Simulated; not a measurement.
**InP: levels at named points**

Aim: the gap, band edges and levels at named points of InP.

Method: DFT PBEsol, scalar-relativistic, plane waves, PAW.

That is the level of the relaxation; later steps name their own.

**What was measured.**

From a printed reference work, data compilation, for a bulk crystal of InP: band gap 1.4236 eV (direct) at 1.6 K; lattice constant a 5.86875 Å at 291.15 K.

How close the calculation comes is told below.

## Step 1: The starting structure

The structure is cubic, space group F-43m (No. 216). Conventional cell: a = 5.861 Å, b = 5.861 Å, c = 5.861 Å, α = 90.00°, β = 90.00°, γ = 90.00°. Around In (site symmetry -43m) lie 4 P at 2.54 Å. P (site symmetry -43m) has 4 In at 2.54 Å as nearest neighbours.

Coordinates:

```cif
data_structure
_symmetry_space_group_name_H-M 'P 1'
_symmetry_Int_Tables_number 1
_cell_length_a 4.1444
_cell_length_b 4.1444
_cell_length_c 4.1444
_cell_angle_alpha 60.000
_cell_angle_beta 60.000
_cell_angle_gamma 60.000
_cell_volume 50.33
loop_
_atom_site_label
_atom_site_type_symbol
_atom_site_fract_x
_atom_site_fract_y
_atom_site_fract_z
_atom_site_occupancy
In1 In 0.00000 0.00000 0.00000 1
P1 P 0.25000 0.25000 0.25000 1
```

## Step 2: Probe: one point at the start

The input, input.yaml:

```yaml
crystal:
  lattice:
    - [0.0, 2.9305, 2.9305]
    - [2.9305, 0.0, 2.9305]
    - [2.9305, 2.9305, 0.0]
  atoms:
    - { symbol: In, position: [0.0, 0.0, 0.0] }
    - { symbol: P, position: [0.25, 0.25, 0.25] }
basis:
  ecutwfc: 420
kpoints:
  mp_grid: { grid: [6, 6, 6] }
hamiltonian:
  xc: pbesol
scf:
  occupations: { method: gaussian, width: 0.1 }
output:
  forces: true
  stress: true
  eigenvalues: true
```

Command:

```sh
$ dft run input.yaml --threads 2 --pin off --max-ram 5120MiB --backend cpu --events-out ev --progress --plain --runs-dir out
```

Log, shortened:

```text
[...]
SCF converged after 6 iterations
Free energy (F): -6265.852508 eV
[...]
E sigma→0 (E₀):  -6265.852507 eV
Entropy (-TS):   -0.000000 eV (-0.000 meV/atom)
Fermi energy:    7.216069 eV
[...]
--- Forces (eV/Å), atoms counted from 1 ---
  atom   1  In     0.00000000    -0.00000000    -0.00000000
  atom   2  P     -0.00000000     0.00000000     0.00000000
[...]
--- Stress (GPa, compression-positive) ---
        0.598993       0.000000      -0.000000
        0.000000       0.598993       0.000000
       -0.000000       0.000000       0.598993
  P = ⅓ Tr σ = 0.5990 GPa (5.990 kbar)
--- Band table (eV; the first three rows and the last of 16) ---
  k-point 0: bands = ["-7.2673", "-7.2673", "-7.2673", "-7.1122", "-7.1122", "-4.6459", "6.9006", "6.9006", "6.9006", "7.5145", "10.9068", "10.9068", "10.9068"]
[...]
```

It took 1.3 s on 2 threads of AMD EPYC 7R43 (Zen 3), shared host; peak memory 0.35 GiB.

The probe gives pressure 0.6 GPa, largest force 0.00 eV/Å, gap on this mesh 0.61 eV. By this gap the next run takes a mesh of 8×8×8 and a smearing of 0.02 eV.

## Step 3: The relaxation

input.yaml, as its differences from that of step 2:

```diff
@@ -11,3 +11,3 @@
 kpoints:
-  mp_grid: { grid: [6, 6, 6] }
+  mp_grid: { grid: [8, 8, 8] }
 hamiltonian:
@@ -15,3 +15,3 @@
 scf:
-  occupations: { method: gaussian, width: 0.1 }
+  occupations: { method: gaussian, width: 0.02 }
 output:
@@ -20 +20,10 @@
   eigenvalues: true
+  write_density: true
+  write_potential: true
+  elf: true
+  volumetric_format: npy
+relax:
+  adjacent_minimum: "off"
+  f_tol: 0.005
+  max_steps: 80
+  cell: { stress_tol: 0.05 }
```

Command:

```sh
$ dft run input.yaml --threads 2 --pin off --max-ram 5120MiB --backend cpu --events-out ev --progress --plain --runs-dir out
```

Log:

```text
Warning: RAYON_NUM_THREADS=2 ignored (pool sized by the plan → 2); use --threads N
Engine: dft, x86_64-unknown-linux-gnu
Pseudopotentials: kind: paw
Pseudopotential: In, paw, valence charge 13, recommended cutoff 420 eV (normal), In.paw
Pseudopotential: P, paw, valence charge 5, recommended cutoff 420 eV (normal), P.paw
Functional definition: PBEsol
  exchange = pbesol_x
  correlation = pbesol_c
Crystal: 2 atoms, lattice volume = 50.333 Å³
Basis set: ecut = 420 eV, 941 PW (Γ), exchange–correlation on 60×60×60 points (8 copies of the dense FFT grid, shifted against one another)
Bands: 13, of which v1, the nominal top of the filled ones, is band 9 counted from 1 (8 counted from 0)
Symmetry: 24 space group operations
Space group: F-43m (ITA 216), of the structure as read, at distance tolerance 3.7e-5 Å
k-points: 29 of 512 (time reversal used)
Non-local potential: In, projectors of the file, l = 0: 2, l = 1: 2, l = 2: 2, l = 3: 2
Non-local potential: P, projectors of the file, l = 0: 2, l = 1: 2, l = 2: 2
PAW form: soft (Blöchl's): semilocal exchange-correlation on the pseudo side does not see the compensation charge
PAW frozen core: In, regenerated for the run's functional, and the local potential with it (the file was generated under x = pbe(κ = 0.804, μ = 0.2195149727645171), c = pbe(β = 0.06672455060314922))
PAW frozen core: P, regenerated for the run's functional, and the local potential with it (the file was generated under x = pbe(κ = 0.804, μ = 0.2195149727645171), c = pbe(β = 0.06672455060314922))
PAW one-centre angular grid: In, 590 points (default); XC on 64 Gauss nodes
PAW one-centre angular grid: P, 110 points (default); XC on 64 Gauss nodes
Initial density: superposition of atomic densities (neutral atoms: chi_scale 0, normalization atom), corrected by the library's trained network
Initial wavefunctions: pseudopotential atomic-orbital guess
Functional: x = pbesol(κ = 0.804, μ = 0.12345679012345678), c = pbesol(β = 0.046)
SCF iter   1: F=—  HF=-6265.873965 eV  |F-HF|=—  |Δ(HF+E_count)|=         —  Δρ=5.36e-3  dr2=2.60e-2  ethr=1.77e-3  ⟨swp⟩=6.6  Hψ=2615  notcnv=0
preconditioner: auto → none  [insulator: Δε(μ)=0.573 eV  Ē_g=14.631 eV  σ=0.020 eV  W_gap=1.00  n_scr=14 (ndim 8)  ℏωp=22.2 eV  f_vac=0.021  D(μ)=0.00/eV (n_scr^D=0)  ε∞_Penn≈3.3]
SCF iter   2: F=—  HF=-6265.864618 eV  |F-HF|=—  |Δ(HF+E_count)|=   9.35e-3  Δρ=1.84e-3  dr2=1.57e-3  ethr=1.44e-4  ⟨swp⟩=3.1  Hψ=873  notcnv=0
SCF iter   3: F=—  HF=-6265.864209 eV  |F-HF|=—  |Δ(HF+E_count)|=   4.09e-4  Δρ=5.08e-4  dr2=1.55e-4  ethr=8.72e-6  ⟨swp⟩=2.0  Hψ=755  notcnv=0
SCF iter   4: F=—  HF=-6265.864224 eV  |F-HF|=—  |Δ(HF+E_count)|=   1.49e-5  Δρ=2.39e-4  dr2=2.90e-5  ethr=8.63e-7  ⟨swp⟩=2.0  Hψ=442  notcnv=0
SCF iter   5: F=—  HF=-6265.864231 eV  |F-HF|=—  |Δ(HF+E_count)|=   7.09e-6  Δρ=4.46e-5  dr2=1.46e-6  ethr=1.61e-7  ⟨swp⟩=2.1  Hψ=456  notcnv=0
SCF iter   6: F=-6265.864231 eV  HF=-6265.864231 eV  |F-HF|=3.55e-9  |Δ(HF+E_count)|=   2.13e-7  Δρ=4.09e-6  dr2=6.86e-9  ethr=5.56e-10  ⟨swp⟩=9.9  Hψ=3037  notcnv=0
SCF 1 converged in 6 iterations: F = -6265.864231 eV  dr2 = 6.86e-9
relax step   1: F+E_penalty+E_count = -6265.86423102 eV  Δ(F+E_penalty+E_count) = +0.000e0 eV  max|allowed force component| = 2.683e-16 eV/Å  Δτ_max = 0.0000 Å  P = +0.599 GPa  Ω = 50.333 Å³  (6 SCF iters, dr2 threshold 1.00e-7 eV, accepted)
Crystal: 2 atoms, lattice volume = 50.841 Å³
Basis set: ecut = 420 eV, 965 PW (Γ), exchange–correlation on 60×60×60 points (8 copies of the dense FFT grid, shifted against one another)
Initial density: handed on by an earlier stage of this run
Initial wavefunctions: those handed on with the density
iter 1 solved again at ethr=1.04e-6 eV; its pass at ethr=3.10e-3 eV (dr2=1.87e-4 eV) is discarded
SCF iter   1: F=—  HF=-6265.864967 eV  |F-HF|=—  |Δ(HF+E_count)|=         —  Δρ=4.50e-4  dr2=1.95e-4  ethr=1.04e-6  ⟨swp⟩=2.8  Hψ=2838  notcnv=0
preconditioner: auto → none  [insulator: Δε(μ)=0.559 eV  Ē_g=14.605 eV  σ=0.020 eV  W_gap=1.00  n_scr=14 (ndim 8)  ℏωp=22.1 eV  f_vac=0.011  D(μ)=0.00/eV (n_scr^D=0)  ε∞_Penn≈3.3]
SCF iter   2: F=—  HF=-6265.864918 eV  |F-HF|=—  |Δ(HF+E_count)|=   4.98e-5  Δρ=1.66e-4  dr2=1.46e-5  ethr=1.04e-6  ⟨swp⟩=2.0  Hψ=490  notcnv=0
SCF iter   3: F=—  HF=-6265.864917 eV  |F-HF|=—  |Δ(HF+E_count)|=   1.14e-6  Δρ=7.04e-5  dr2=2.42e-6  ethr=8.12e-8  ⟨swp⟩=3.0  Hψ=669  notcnv=0
SCF iter   4: F=—  HF=-6265.864917 eV  |F-HF|=—  |Δ(HF+E_count)|=   6.85e-7  Δρ=3.31e-5  dr2=5.41e-7  ethr=1.34e-8  ⟨swp⟩=2.3  Hψ=644  notcnv=0
SCF iter   5: F=-6265.864917 eV  HF=-6265.864917 eV  |F-HF|=8.98e-9  |Δ(HF+E_count)|=   6.17e-8  Δρ=6.90e-6  dr2=2.30e-8  ethr=1.11e-9  ⟨swp⟩=10.7  Hψ=2892  notcnv=0
SCF 2 converged in 5 iterations: F = -6265.864917 eV  dr2 = 2.30e-8
relax step   2: F+E_penalty+E_count = -6265.86491729 eV  Δ(F+E_penalty+E_count) = -6.863e-4 eV  max|allowed force component| = 8.789e-17 eV/Å  Δτ_max = 0.0000 Å  P = -0.086 GPa  Ω = 50.841 Å³  energy of the carried Pulay correction = -1.177e-4 eV  (5 SCF iters, dr2 threshold 2.00e-7 eV, accepted)
Crystal: 2 atoms, lattice volume = 50.777 Å³
iter 1 solved again at ethr=1.48e-8 eV; its pass at ethr=3.10e-3 eV (dr2=2.67e-6 eV) is discarded
SCF iter   1: F=—  HF=-6265.864950 eV  |F-HF|=—  |Δ(HF+E_count)|=         —  Δρ=5.31e-5  dr2=2.78e-6  ethr=1.48e-8  ⟨swp⟩=2.9  Hψ=2709  notcnv=0
preconditioner: auto → none  [insulator: Δε(μ)=0.570 eV  Ē_g=14.607 eV  σ=0.020 eV  W_gap=1.00  n_scr=14 (ndim 8)  ℏωp=22.1 eV  f_vac=0.010  D(μ)=0.00/eV (n_scr^D=0)  ε∞_Penn≈3.3]
SCF iter   2: F=—  HF=-6265.864949 eV  |F-HF|=—  |Δ(HF+E_count)|=   1.25e-7  Δρ=1.82e-5  dr2=1.86e-7  ethr=1.48e-8  ⟨swp⟩=2.0  Hψ=486  notcnv=0
SCF iter   3: F=—  HF=-6265.864949 eV  |F-HF|=—  |Δ(HF+E_count)|=   3.52e-8  Δρ=7.49e-6  dr2=2.59e-8  ethr=1.02e-10  ⟨swp⟩=10.3  Hψ=2746  notcnv=0
SCF iter   4: F=-6265.864949 eV  HF=-6265.864949 eV  |F-HF|=1.73e-10  |Δ(HF+E_count)|=   3.59e-9  Δρ=2.40e-6  dr2=2.57e-9  ethr=1.02e-10  ⟨swp⟩=7.8  Hψ=1946  notcnv=0
SCF 3 converged in 4 iterations: F = -6265.864949 eV  dr2 = 2.57e-9
relax step   3: F+E_penalty+E_count = -6265.86494943 eV  Δ(F+E_penalty+E_count) = -3.213e-5 eV  max|allowed force component| = 8.327e-17 eV/Å  Δτ_max = 0.0000 Å  P = -0.001 GPa  Ω = 50.777 Å³  energy of the carried Pulay correction = -1.029e-4 eV  (4 SCF iters, dr2 threshold 1.83e-8 eV, accepted)
Initial wavefunctions: pseudopotential atomic-orbital guess (no wavefunctions were taken with the density)
iter 1 solved again at ethr=1.40e-6 eV; its pass at ethr=3.10e-3 eV (dr2=2.53e-4 eV) is discarded
SCF iter   1: F=—  HF=-6265.865048 eV  |F-HF|=—  |Δ(HF+E_count)|=         —  Δρ=1.34e-5  dr2=1.87e-8  ethr=1.40e-6  ⟨swp⟩=3.3  Hψ=3572  notcnv=0
eigensolver tolerance schedule: the retry pair's looser diagonalisation over-reported the residual by 13487.57 of it (diagonalisation noise at an unbounded share of the residual, at the tolerance the schedule requests for it); recorded, not acted on — ethr = c·dr2/N_el stays at c = 1.0e-1
preconditioner: auto → none  [insulator: Δε(μ)=0.569 eV  Ē_g=14.607 eV  σ=0.020 eV  W_gap=1.00  n_scr=14 (ndim 8)  ℏωp=22.1 eV  f_vac=0.010  D(μ)=0.00/eV (n_scr^D=0)  ε∞_Penn≈3.3]
SCF iter   2: F=—  HF=-6265.865048 eV  |F-HF|=—  |Δ(HF+E_count)|=   4.45e-8  Δρ=5.78e-6  dr2=6.26e-9  ethr=1.04e-10  ⟨swp⟩=3.5  Hψ=889  notcnv=0
SCF iter   3: F=—  HF=-6265.865048 eV  |F-HF|=—  |Δ(HF+E_count)|=   5.05e-9  Δρ=2.63e-6  dr2=6.22e-10  ethr=3.48e-11  ⟨swp⟩=2.2  Hψ=614  notcnv=0
SCF iter   4: F=—  HF=-6265.865048 eV  |F-HF|=—  |Δ(HF+E_count)|=   2.08e-9  Δρ=5.27e-7  dr2=6.34e-11  ethr=3.46e-12  ⟨swp⟩=2.0  Hψ=516  notcnv=0
SCF iter   5: F=-6265.865048 eV  HF=-6265.865048 eV  |F-HF|=3.64e-12  |Δ(HF+E_count)|=  3.37e-11  Δρ=1.81e-7  dr2=6.35e-12  ethr=1.00e-12  ⟨swp⟩=7.4  Hψ=2011  notcnv=0
SCF 4 converged in 5 iterations: F = -6265.865048 eV  dr2 = 6.35e-12
relax step   4: F+E_penalty+E_count = -6265.86504797 eV  Δ(F+E_penalty+E_count) = -9.855e-5 eV  max|allowed force component| = 1.087e-16 eV/Å  Δτ_max = 0.0000 Å  P = -0.000 GPa  Ω = 50.777 Å³  stress off target by 4.89e-4 GPa  SCF on the basis re-selected at this cell (its energy is not comparable with the rows above)  (5 SCF iters)
basis re-selected at this cell: Δ(F+E_penalty+E_count) = -9.855e-5 eV, ΔP = +0.001 GPa vs the last step (what re-selecting the basis moved, of the pressure what is left beyond the Pulay correction that the steps carried, after the strain that the cell walked since its last selection, with what the two solves' SCF thresholds leave and, on support functions, any second-order correction that the steps lacked; it is no measure of the basis error at this ecutwfc). This SCF's stress stands 4.89e-4 GPa from its target on what of the cell is left free (relax.cell.stress_tol is 5.00e-2 GPa) and its largest allowed force component is 1.09e-16 eV/Å (relax.f_tol is 5.00e-3 eV/Å): within both
SCF converged after 5 iterations
Free energy (F): -6265.865048 eV
Harris-Foulkes:  -6265.865048 eV  (|F-HF|=3.64e-12)
Internal energy: -6265.865048 eV  (E = F + TS)
E sigma→0 (E₀):  -6265.865048 eV
Fermi energy:    7.067861 eV
--- Per-component energies (eV) ---
  E_band       = -55.521298
  E_kinetic    = 313.366655
  E_local      = -1404.334154  (includes V_loc(G=0)·N_el)
  E_nonlocal   = 402.765699
  E_hartree    = 552.269232
  E_xc         = -274.037561
  E_vxc        = -160.069649  (∫ρ·V_xc dr)
  E_paw        = -4639.036820  (= ΣΔE_a)
  E_vpaw       = -311.788436  (= ΣTr[D̂ρ^β])
  E_aug_tail   = 0.000029  (compensation charges beyond the density's cutoff)
  E_ewald      = -1217.140127
  E_core_change = 0.281999  (= ΣΔE_core)
  E_smearing   = -0.000000  (= −TS)
  E_closure    = 0.000000  (closes the sum)
  Σ components = -6265.865048   (vs F -6265.865048, Δ=0.00e0)
--- Forces (eV/Å), atoms counted from 1 ---
  atom   1  In    -0.00000000    -0.00000000    -0.00000000
  atom   2  P     -0.00000000     0.00000000     0.00000000
  max |Σ_I F_I| component: 2.78e-17 eV/Å
--- Stress (GPa, compression-positive) ---
       -0.000489       0.000000       0.000000
        0.000000      -0.000489       0.000000
       -0.000000      -0.000000      -0.000489
  P = ⅓ Tr σ = -0.0005 GPa (-0.005 kbar)
--- Band table (eV; the first three rows and the last of 29) ---
  k-point 0: bands = ["-7.3593", "-7.3593", "-7.3593", "-7.2083", "-7.2083", "-4.7023", "6.7829", "6.7829", "6.7829", "7.3520", "10.7944", "10.7944", "10.7944"]
  k-point 1: bands = ["-7.3779", "-7.3519", "-7.3519", "-7.2082", "-7.2082", "-4.5248", "5.2081", "6.5961", "6.5961", "8.3294", "10.9304", "11.0718", "11.0718"]
  k-point 2: bands = ["-7.4205", "-7.3363", "-7.3363", "-7.2058", "-7.2058", "-4.0286", "3.3148", "6.2246", "6.2246", "8.4636", "11.4940", "11.4940", "11.9821"]
  k-point 28: bands = ["-7.5084", "-7.3005", "-7.2645", "-7.2291", "-7.1936", "-2.2505", "1.1595", "3.8194", "3.8582", "10.9762", "11.0867", "12.2322", "12.8561"]
--- Relaxed structure (3 steps of the walk, 3 accepted, 1 SCFs on fresh bases) ---
  F+E_penalty+E_count = -6265.86504797 eV   max|allowed force component| = 1.087e-16 eV/Å   (the final SCF, on the basis selected at the relaxed cell)
  cell:  # Å, volume = 50.7772 Å³
    - [6.623983642764269e-34, 2.9390910341419345, 2.9390910341419345]
    - [2.9390910341419345, 8.356410133948768e-33, 2.9390910341419345]
    - [2.9390910341419345, 2.9390910341419345, 1.0649327548751782e-32]
  atoms:
    - { symbol: In, position: [-1.911361970628292e-33, 1.911361970628292e-33, 2.03184897164211e-33] }
    - { symbol: P, position: [0.24999999999999997, 0.24999999999999997, 0.24999999999999997] }
```

Run time: 8 s. Hardware: 2 threads of AMD EPYC 7R43 (Zen 3), shared host; peak memory 0.39 GiB.

Step by step:

| step | energy from step 1 (eV/cell) | largest force component (eV/Å) | pressure (GPa) | volume (Å³) |
| --- | --- | --- | --- | --- |
| 1 | 0.0000 | 0.0000 | 0.60 | 50.33 |
| 2 | -0.0007 | 0.0000 | -0.09 | 50.84 |
| 3 | -0.0007 | 0.0000 | 0.00 | 50.78 |
| 4 | -0.0008 | 0.0000 | 0.00 | 50.78 |

Step 1 is the start. Step 4 repeats the geometry before it on a plane-wave basis chosen anew for that cell, so its energy need not be comparable with the rows above.

Lengths and angles in the start's conventional setting:

|  | before | after | change |
| --- | --- | --- | --- |
| a (Å) | 5.861 | 5.878 | +0.3 % |
| b (Å) | 5.861 | 5.878 | +0.3 % |
| c (Å) | 5.861 | 5.878 | +0.3 % |
| volume (Å³/atom) | 25.17 | 25.39 | +0.9 % |
| shortest distance (Å) | 2.538 | 2.545 | +0.3 % |
| space group (0.01 Å) | F-43m | F-43m | same |

Forces and stress were held to the start's 24 operations: a distortion of lower symmetry was not tested.

Axes a, b and c in the maps are those of this run's conventional cell (a, b, c = 5.878, 5.878, 5.878 Å).

Density in a lattice plane of the grid's cell (edges 5.88 and 5.88 Å, at 0.000 of the third edge), which holds In.

Values in e/Å³, 12 rows by 12 columns:
```
 5.26  2.27  0.35  0.12  0.05  0.03  0.02  0.03  0.05  0.12  0.35  2.27
 0.52  0.35  0.20  0.13  0.08  0.05  0.04  0.05  0.08  0.13  0.20  0.35
 0.12  0.12  0.13  0.14  0.13  0.12  0.12  0.12  0.13  0.14  0.13  0.12
 0.04  0.05  0.08  0.13  0.20  0.35  0.52  0.35  0.20  0.13  0.08  0.05
 0.02  0.03  0.05  0.12  0.35  2.27  5.27  2.27  0.35  0.12  0.05  0.03
 0.01  0.02  0.04  0.12  0.52  5.26 13.05  5.27  0.52  0.12  0.04  0.02
 0.02  0.03  0.05  0.12  0.35  2.27  5.26  2.27  0.35  0.12  0.05  0.03
 0.04  0.05  0.08  0.13  0.20  0.35  0.52  0.35  0.20  0.13  0.08  0.05
 0.12  0.12  0.13  0.14  0.13  0.12  0.12  0.12  0.13  0.14  0.13  0.12
 0.52  0.35  0.20  0.13  0.08  0.05  0.04  0.05  0.08  0.13  0.20  0.35
 5.27  2.27  0.35  0.12  0.05  0.03  0.02  0.03  0.05  0.12  0.35  2.27
13.05  5.27  0.52  0.12  0.04  0.02  0.01  0.02  0.04  0.12  0.52  5.26
```
Columns run along the first of these edges and rows up along the second, over one cell in 12 and 12 even steps from the bottom left corner. Atoms in the plane (fractional): In at (0.00, 0.00), In at (0.50, 0.50).

ELF in the same plane.

Ten even steps from ' ' (0.00) to '@' (0.50):
```
    ::========--..              ..--========::  
::--======++++==--....      ....--==++++======--
========++####**++--::......::--++**####++======
--====**%%@@@@%%##++--::::::--++##%%@@@@%%**====
--==++**%%@@@@@@%%**++==--==++**%%@@@@@@%%**++==
::::--++##%%@@@@%%**==========**%%@@@@%%##++--::
....::--++**####++==============++####**++--::..
    ....--==++++======--::--======++++==--....  
        ..--========::      ::========--..      
        ..::--======..      ..======--::..      
        ..--========::      ::========--..      
    ....--==++++======--::--======++++==--....  
....::--++**####++==============++####**++--::..
::::--++##%%@@@@%%**====--====**%%@@@@%%##++--::
--==++**%%@@@@@@%%**++==--==++**%%@@@@@@%%**++==
======**%%@@@@%%##++--::::::--++##%%@@@@%%**====
========++####**++--::......::--++**####++======
::--======++++==--....      ....--==++++======--
    ::========--..              ..--========::  
    ..======--::..              ..::--======..  
```
Columns run along the first of these edges and rows up along the second, over one cell in 24 and 20 even steps from the bottom left corner. Atoms in the plane (fractional): In at (0.00, 0.00), In at (0.50, 0.50).

Both are smooth fields of the valence electrons: close to the nuclei they are not physical.

Maxima of ELF outside the ion cores: 0.89 on the P–In line, 0.8 Å from P.

[end of part 1 of 3]
